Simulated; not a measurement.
InGa3N4 as one 8-atom ordering (P-43m) on the zincblende lattice, relaxed with r2SCAN: space group P-43m (No. 215), cubic; conventional cell a = 4.623 Å, 12.35 Å³ an atom. Ga has 4 N at 1.97 Å; N has 3 Ga at 1.97 Å and 1 In at 2.12 Å; In has 4 N at 2.12 Å. The primitive cell holds 8 atoms in 98.80 Å³. No magnetic order. The prototype was imposed, so other structures may be more stable.

Computed values: Without spin-orbit coupling PBE's valence top is a threefold level at Γ and the gap is 1.011 eV; with it the level splits into four states above two, Δ₀ = 0.026 eV apart. HSE06 (4×4×4) gives a least gap of 2.14 eV, direct. In PBE's bands the lowest conduction level rises by 0.143 eV from Γ to the point 0.0680 1/Å along Γ–X; the direct gap at Γ is 1.01 eV. r2SCAN's ε∞ is 6.16.

**Question.** If the centre of gravity stays and the conduction band doesn't move, what gap follows with spin-orbit coupling?

**Answer.** The fourfold level rises by Δ₀/3 = 0.009 eV and the twofold one falls by 2Δ₀/3, so E_g ≈ 1.011 − 0.009 = 1.002 eV. The PBE+SOC run gives 1.004 eV, +0.002 eV from the estimate.

**Question.** At what wavelength does absorption set in by HSE06, excitons left aside?

**Answer.** λ = 1239.84 eV nm/E: 579 nm for the least gap. The direct edge lies in the visible range.

**Question.** Estimate the electron mass at Γ from the rise of PBE's conduction level.

**Answer.** A parabola gives m*/mₑ = (ħ²/2mₑ) k²/ΔE = 3.810 × 0.0680²/0.143 = 0.123. The band flattens away from Γ; with E(1 + E/E_g) = ħ²k²/2m* the mass at the edge is 0.123/(1 + 0.143/1.01) = 0.108 (1/E_g is only a rough value for the bending). It is PBE's mass, and a gap that is too small makes it too light.

**Question.** What refractive index and reflectivity at normal incidence follow, below the gap and above the phonons?

**Answer.** n = √6.16 = 2.482; R = ((n − 1)/(n + 1))² = (1.482/3.482)² = 18.1 % a face.

Only the levels marked +SOC include spin-orbit coupling.

The meshes of the hybrids are coarse, so their gaps aren't converged to the digits shown.

Cost: 6 timed runs behind this (inputs of 8 atoms) needed 2.6 to 36 s of wall time each (median 10 s), on 4 threads of Intel Xeon 6975P-C (Granite Rapids). Of these: PBE band structure, 2.6 s; PBE relaxation, 9.2 s; r2SCAN relaxation, 11 s; HSE06 single point, 36 s. Launch command: `dft run input.yaml --threads 4 --pin off --max-ram 6451MiB --backend cpu --events-out ev --progress --plain --runs-dir out`. This isn't a like-for-like benchmark. The hosts were shared, and the program was a development build.
